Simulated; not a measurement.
Input

```yaml
crystal:
  lattice:
    - [4.4272485779, 0.0, 0.0]
    - [-2.213624289, 3.8341097373, 0.0]
    - [0.0, 0.0, 2.6279366689]
  atoms:
    - { symbol: Pd, position: [1.0, 0.0, 1.0], spin: 0.5 }
    - { symbol: Pd, position: [0.3333333333, 0.6666666667, 0.5], spin: 0.5 }
    - { symbol: Pd, position: [0.6666666667, 0.3333333333, 0.5], spin: 0.5 }
hamiltonian:
  xc: pbesol
  pseudopotentials:
    kind: paw
    paw:
      Pd: "pseudopotentials/Pd.paw"
basis:
  ecutwfc: 420
  fft_grid_basis: typed
kpoints:
  mp_grid: { grid: [11, 11, 16], shift: [0, 0, 0] }
magnetization:
  spin_polarized: true
scf:
  occupations: { method: fermi_dirac, width: 0.05 }
output:
  write_density: true
  write_potential: true
  elf: true
  volumetric_format: npy
```

Output

```
Warning: the record states the generating functional pbe (its physics header spells it `PBE`), which answers neither for hamiltonian.xc's functional nor for the pbesol family's — results may be inconsistent (PPs are generated against a specific XC)
Engine: dft, aarch64-unknown-linux-gnu
Pseudopotentials: kind: paw
Pseudopotential: Pd, paw, valence charge 18, recommended cutoff 420 eV (normal) 
Functional definition: PBEsol
  exchange = pbesol_x
  correlation = pbesol_c
Crystal: 3 atoms, lattice volume = 44.608 Å³
Basis set: ecut = 420 eV, 879 PW (Γ)
Bands: 34, of which v1, the nominal top of the filled ones, is band 27 counted from 1 (26 counted from 0)
Symmetry: 24 space group operations
Space group: P6/mmm (ITA 191), of the structure as read, at distance tolerance 3.5e-5 Å
Magnetic group: BNS 191.233 (UNI 1463), of the structure as read, at distance tolerance 3.5e-5 Å
k-points: 144 of 1936
Non-local potential: Pd, projectors of the file, l = 0: 2, l = 1: 2, l = 2: 2, l = 3: 1
PAW form: soft (Blöchl's): semilocal exchange-correlation on the pseudo side does not see the compensation charge
PAW frozen core: Pd, regenerated for the run's functional, and the local potential with it (the file was generated under x = pbe(κ = 0.804, μ = 0.2195149727645171), c = pbe(β = 0.06672455060314922))
PAW one-centre angular grid: Pd, 590 points (default); XC on 64 Gauss nodes
Initial density: superposition of atomic densities (chi_scale 0.1, normalization cell)
Starting moments: Σ|m| = 1.5 μB on 3 of 3 sites
Initial wavefunctions: pseudopotential atomic-orbital guess
Functional: x = pbesol(κ = 0.804, μ = 0.12345679012345678), c = pbesol(β = 0.046)
SCF iter   1: F=—  HF=-20722.861228 eV  |F-HF|=—  |Δ(HF+E_count)|=         —  Δρ=9.18e-2 (↑9.18e-2 ↓7.44e-2)  dr2=1.21e1  dr2_m=6.97e-2  M=1.006 μB ∫|m|=1.018 μB  β_m=0.30  ethr=3.10e-3  ⟨swp⟩=5.8  Hψ=38039  notcnv=0  defer=26
SCF iter   2: F=—  HF=-20720.677308 eV  |F-HF|=—  |Δ(HF+E_count)|=    2.18e0  Δρ=5.50e-2 (↑5.50e-2 ↓4.28e-2)  dr2=4.14e0  dr2_m=4.29e-2  M=0.935 μB ∫|m|=0.957 μB  β_m=0.30  ethr=3.10e-3  ⟨swp⟩=2.1  Hψ=17804  notcnv=0  defer=328
spin-set hold released at iteration 2 (site moments show no strong build): the magnetisation degrees of freedom join the quasi-Newton model from the next iteration; the mixer history was kept
SCF iter   3: F=—  HF=-20719.585573 eV  |F-HF|=—  |Δ(HF+E_count)|=    1.09e0  Δρ=2.12e-2 (↑1.49e-2 ↓2.12e-2)  dr2=3.03e-1  dr2_m=3.90e-2  M=0.803 μB ∫|m|=0.835 μB  β_m=0.30  ethr=3.10e-3  ⟨swp⟩=2.2  Hψ=16405  notcnv=0  defer=328
SCF iter   4: F=—  HF=-20719.644831 eV  |F-HF|=—  |Δ(HF+E_count)|=   5.93e-2  Δρ=2.70e-2 (↑1.74e-2 ↓2.70e-2)  dr2=1.06e0  dr2_m=4.36e-2  M=0.700 μB ∫|m|=0.742 μB  β_m=0.24  ethr=5.61e-4  ⟨swp⟩=2.1  Hψ=13841  notcnv=0  defer=356  recentre
SCF iter   5: F=—  HF=-20719.571899 eV  |F-HF|=—  |Δ(HF+E_count)|=   7.29e-2  Δρ=8.89e-3 (↑8.89e-3 ↓7.85e-3)  dr2=2.33e-2  dr2_m=2.51e-2  M=0.743 μB ∫|m|=0.772 μB  β_m=0.36  ethr=5.61e-4  ⟨swp⟩=2.9  Hψ=17111  notcnv=0  defer=356
SCF iter   6: F=—  HF=-20719.577792 eV  |F-HF|=—  |Δ(HF+E_count)|=   5.89e-3  Δρ=6.06e-3 (↑5.12e-3 ↓6.06e-3)  dr2=9.94e-4  dr2_m=1.24e-2  M=0.676 μB ∫|m|=0.708 μB  β_m=0.68  ethr=4.31e-5  ⟨swp⟩=1.1  Hψ=11869  notcnv=0  defer=354
...
SCF converged after 18 iterations
Magnetization: -0.0000 μB (27.0000 up, 27.0000 down)
Absolute magnetization: 0.0000 μB (∫|ρ↑−ρ↓|, with the PAW one-centre terms)
Spin contamination: 0.0000 ħ² per cell (⟨S²⟩ above its minimum at these occupations)
Per-site moments (μB) at R_I (Å): [(-1.1655019671947085e-5, 1.08402387592125), (-8.168621439728282e-6, 1.0543801777616153), (-8.168621439728277e-6, 1.0543801777616153)]
Free energy (F): -20719.586235 eV
Harris-Foulkes:  -20719.586235 eV  (|F-HF|=1.46e-11)
Internal energy: -20719.529838 eV  (E = F + TS)
E sigma→0 (E₀):  -20719.558036 eV
Entropy (-TS):   -0.056396 eV (-18.799 meV/atom)
Fermi energy:    19.436488 eV
--- Per-component energies (eV) ---
  E_band       = -426.798125
  E_kinetic    = 1541.137791
  E_local      = -5306.033717  (includes V_loc(G=0)·N_el)
  E_nonlocal   = 658.276265
  E_hartree    = 2151.242225
  E_xc         = -502.963301
  E_vxc        = -633.406401  (∫ρ·V_xc dr)
  E_paw        = -11054.803881  (= ΣΔE_a)
  E_vpaw       = -989.257306  (= ΣTr[D̂ρ^β])
  E_aug_tail   = 0.000574  (compensation charges beyond the density's cutoff)
  E_ewald      = -8207.293366
  E_core_change = 0.907572  (= ΣΔE_core)
  E_smearing   = -0.056396  (= −TS)
  E_closure    = -0.000000  (closes the sum)
  Σ components = -20719.586235   (vs F -20719.586235, Δ=0.00e0)
--- Band table (eV; the first three rows and the last of 288) ---
  k-point 0 ↑: bands = ["-64.6486", "-64.5741", "-64.4039", "-30.5285", "-30.5285", "-30.2728", "-30.2728", "-30.2057", "-30.1343", "-30.0508", "-30.0508", "-30.0428", "12.2632", "14.2322", "15.7694", "16.1599", "16.1676", "16.1676", "16.2194", "16.2194", "17.0784", "17.0784", "17.8823", "17.8823", "17.9934", "17.9934", "19.6134", "19.6134", "26.9214", "26.9214", "26.9319", "26.9319", "27.5735", "27.8917"]
  k-point 1 ↑: bands = ["-64.6472", "-64.5728", "-64.4027", "-30.5271", "-30.5271", "-30.2699", "-30.2699", "-30.2192", "-30.1475", "-30.0569", "-30.0511", "-30.0511", "12.3667", "14.3294", "15.9019", "16.1042", "16.1042", "16.1608", "16.1608", "16.2566", "17.0096", "17.0096", "17.9741", "17.9741", "17.9753", "17.9753", "19.5652", "19.5652", "27.0318", "27.0318", "27.0499", "27.0499", "27.5956", "27.9153"]
  k-point 2 ↑: bands = ["-64.6433", "-64.5693", "-64.3992", "-30.5229", "-30.5229", "-30.2615", "-30.2615", "-30.2575", "-30.1849", "-30.0969", "-30.0524", "-30.0524", "12.6654", "14.6084", "15.9019", "15.9019", "15.9972", "15.9972", "16.2901", "16.5484", "16.9130", "16.9130", "17.9140", "17.9140", "18.1643", "18.1643", "19.4483", "19.4483", "27.3129", "27.3129", "27.4130", "27.4130", "27.6685", "27.9851"]
  k-point 143 ↓: bands = ["-64.5806", "-64.5732", "-64.3717", "-30.5705", "-30.5294", "-30.5174", "-30.3747", "-30.3411", "-30.3164", "-30.1470", "-30.0692", "-30.0653", "14.1282", "15.1257", "15.2688", "15.5575", "15.6035", "15.7869", "16.3978", "16.8256", "17.3451", "17.4206", "17.9194", "19.4865", "19.5085", "19.8531", "19.8977", "22.2226", "23.8360", "24.8936", "26.7858", "27.0935", "27.6974", "34.0220"]
```

The run behind this (3 atoms in its input) took 20 s on 2 threads (processor not recorded). The program was a development build.
